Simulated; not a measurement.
Input

```yaml
crystal:
  lattice:
    - [2.5997164306, 0.0, 0.0]
    - [0.0, 2.5997164306, 0.0]
    - [0.0, 0.0, 2.5997164306]
  atoms:
    - { symbol: Ti, position: [0.0, 0.0, 0.0] }
hamiltonian:
  xc: pbesol
  pseudopotentials:
    kind: paw
    paw:
      Ti: "pseudopotentials/Ti.paw"
basis:
  ecutwfc: 420
  fft_grid_basis: typed
kpoints:
  mp_grid: { grid: [20, 20, 20], shift: [0, 0, 0] }
magnetization:
  spin_polarized: false
scf:
  occupations: { method: fermi_dirac, width: 0.1 }
output:
  write_density: true
  write_potential: true
  elf: true
  volumetric_format: npy
```

Terminal output

```
Warning: the record states the generating functional pbe (its physics header spells it `PBE`), which answers neither for hamiltonian.xc's functional nor for the pbesol family's — results may be inconsistent (PPs are generated against a specific XC)
Engine: dft, aarch64-unknown-linux-gnu
Pseudopotentials: kind: paw
Pseudopotential: Ti, paw, valence charge 12, recommended cutoff 420 eV (normal) 
Functional definition: PBEsol
  exchange = pbesol_x
  correlation = pbesol_c
Crystal: 1 atoms, lattice volume = 17.570 Å³
Basis set: ecut = 420 eV, 341 PW (Γ)
Bands: 10, of which v1, the nominal top of the filled ones, is band 6 counted from 1 (5 counted from 0)
Symmetry: 48 space group operations
Space group: Pm-3m (ITA 221), of the structure as read, at distance tolerance 2.6e-5 Å
k-points: 286 of 8000
Non-local potential: Ti, projectors of the file, l = 0: 3, l = 1: 2, l = 2: 3, l = 3: 1
PAW form: soft (Blöchl's): semilocal exchange-correlation on the pseudo side does not see the compensation charge
PAW frozen core: Ti, regenerated for the run's functional, and the local potential with it (the file was generated under x = pbe(κ = 0.804, μ = 0.2195149727645171), c = pbe(β = 0.06672455060314922))
PAW one-centre angular grid: Ti, 590 points (default); XC on 64 Gauss nodes
Initial density: superposition of atomic densities (neutral atoms: chi_scale 0, normalization atom), corrected by the library's trained network
Initial wavefunctions: pseudopotential atomic-orbital guess
Functional: x = pbesol(κ = 0.804, μ = 0.12345679012345678), c = pbesol(β = 0.046)
SCF iter   1: F=—  HF=-2473.089715 eV  |F-HF|=—  |Δ(HF+E_count)|=         —  Δρ=4.39e-3  dr2=2.85e-3  ethr=1.77e-3  ⟨swp⟩=4.6  Hψ=15722  notcnv=0
SCF iter   2: F=—  HF=-2473.089107 eV  |F-HF|=—  |Δ(HF+E_count)|=   6.08e-4  Δρ=2.76e-3  dr2=1.24e-3  ethr=2.38e-5  ⟨swp⟩=1.0  Hψ=5148  notcnv=0
SCF iter   3: F=—  HF=-2473.088785 eV  |F-HF|=—  |Δ(HF+E_count)|=   3.22e-4  Δρ=2.29e-4  dr2=2.89e-6  ethr=1.03e-5  ⟨swp⟩=2.0  Hψ=3221  notcnv=0
SCF iter   4: F=—  HF=-2473.088790 eV  |F-HF|=—  |Δ(HF+E_count)|=   4.78e-6  Δρ=2.01e-5  dr2=4.66e-8  ethr=2.41e-8  ⟨swp⟩=2.2  Hψ=3880  notcnv=0
iter 5 did not close the SCF: its close was put off for the readings that it lacked (scf_convergence_deferred on its scf_iter line)
SCF iter   5: F=-2473.088790 eV  HF=-2473.088790 eV  |F-HF|=6.62e-8  |Δ(HF+E_count)|=   1.75e-8  Δρ=2.06e-5  dr2=6.99e-8  ethr=3.88e-10  ⟨swp⟩=2.0  Hψ=4788  notcnv=0
SCF iter   6: F=-2473.088790 eV  HF=-2473.088790 eV  |F-HF|=1.46e-11  |Δ(HF+E_count)|=   2.50e-8  Δρ=4.49e-7  dr2=2.74e-11  ethr=3.88e-10  ⟨swp⟩=1.0  Hψ=8502  notcnv=0
SCF 1 converged in 6 iterations: F = -2473.088790 eV  dr2 = 2.74e-11
SCF converged after 6 iterations
Free energy (F): -2473.088790 eV
Harris-Foulkes:  -2473.088790 eV  (|F-HF|=1.46e-11)
Internal energy: -2473.019088 eV  (E = F + TS)
E sigma→0 (E₀):  -2473.053939 eV
Entropy (-TS):   -0.069702 eV (-69.702 meV/atom)
Fermi energy:    12.872206 eV
--- Per-component energies (eV) ---
  E_band       = -158.277373
  E_kinetic    = 274.735676
  E_local      = -864.545145  (includes V_loc(G=0)·N_el)
  E_nonlocal   = 11.656047
  E_hartree    = 357.060431
  E_xc         = -96.641273
  E_vxc        = -121.451663  (∫ρ·V_xc dr)
  E_paw        = -1023.901834  (= ΣΔE_a)
  E_vpaw       = -172.793448  (= ΣTr[D̂ρ^β])
  E_aug_tail   = 0.000115  (compensation charges beyond the density's cutoff)
  E_ewald      = -1131.522488
  E_core_change = 0.139384  (= ΣΔE_core)
  E_smearing   = -0.069702  (= −TS)
  E_closure    = 0.000000  (closes the sum)
  Σ components = -2473.088790   (vs F -2473.088790, Δ=0.00e0)
--- Band table (eV; the first three rows and the last of 286) ---
  k-point 0: bands = ["-43.3834", "-19.2117", "-19.2117", "-19.2117", "7.0878", "11.4905", "11.4905", "16.9968", "16.9968", "16.9968"]
  k-point 1: bands = ["-43.3797", "-19.2375", "-19.2095", "-19.2095", "7.1555", "11.5075", "11.5414", "16.9367", "16.9367", "17.0012"]
  k-point 2: bands = ["-43.3692", "-19.3121", "-19.2031", "-19.2031", "7.3547", "11.5572", "11.6898", "16.7668", "16.7668", "17.0140"]
  k-point 285: bands = ["-42.9507", "-19.9234", "-19.9234", "-19.9234", "11.5748", "11.5748", "11.5748", "18.3334", "18.3334", "21.9652"]
```

The run behind this needed 1.6 s of wall time on 2 threads of Arm Neoverse V2. The host was shared with other jobs. The program was a development build.
